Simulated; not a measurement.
## Energy, volume and coordination in Si2Bi2Se

All numbers below come from DFT PBE, scalar-relativistic, plane waves, PAW. Settings: cutoff 420 eV, Γ-centred meshes spaced at most about 0.3 Å⁻¹, and about 0.25 Å⁻¹ or finer for metals (2π included), Gaussian smearing. No spin polarisation.

Temperature and zero-point effects are left out. Rows are sorted by volume; energies count from the lowest form computed. Coordination counts Bi or Si atoms around Se (for each partner element, those within 1.25 times its shortest distance or 1.15 times the sum of covalent radii, where it is the nearest in units of that sum or under 1.3; the shortest distance is added where it exceeds 1.18 times the sum of covalent radii).

| row | form | source | atoms | coordination | V (Å³/atom) | gap on mesh (eV) | ΔE (meV/atom) |
| --- | --- | --- | --- | --- | --- | --- | --- |
| 1 | I4/mmm | invented | 5 | Se 8 from 3.2 Å | 23.7 | 0 | 131 |
| 2 | P-3m1 | invented | 5 | Se 6 | 24.7 | 0 | 61 |
| 3 | C2/m | invented | 5 | Se 4 | 25.8 | 0 | ? |
| 4 | Cmc2_1 | invented | 10 | Se 2 | 31.2 | 0.08 | 0 |
| 5 | Imm2 | invented | 5 | Se 2 | 31.5 | 0.24 | 6 |

The cell of row 3:

Space group C2/m (No. 12). a = 16.070 Å, b = 3.842 Å, c = 4.325 Å, α = 90.00°, β = 104.96°, γ = 90.00°
```tsv
atom	site	symmetry	x	y	z
Si	4i	m	0.2494	0.0000	0.8341
Bi	4i	m	0.1140	0.5000	0.4435
Se	2a	2/m	0.0000	0.0000	0.0000
```

Problem. How far above the lowest form does the open row lie?

Solution. 59 meV/atom, which puts it above row 5 and level, within the accuracy, with row 2. Counting Bi or Si atoms around Se, row 3 has Se 4 and the lowest form (row 4) has Se 2. Row 3 holds Si–Si chains (shortest 2.39 Å); in the lowest form (row 4) the shortest Si–Si distance is 3.81 Å.

An observed structure of this formula, if there is one, may be missing.

The k mesh leaves some 4 meV/atom of noise in the energy of each metallic cell. These runs have no spin–orbit coupling, which can matter for Bi. Kohn–Sham gaps at this level usually fall short of measured ones. The missing spin–orbit coupling can work the other way here. Even the lowest of the cells shown lies +0.10 eV/atom against the elements. Cells relaxed within their symmetry can be saddle points. Some structure types and database cells were kept out of the candidates from the start, so a known form may be missing.
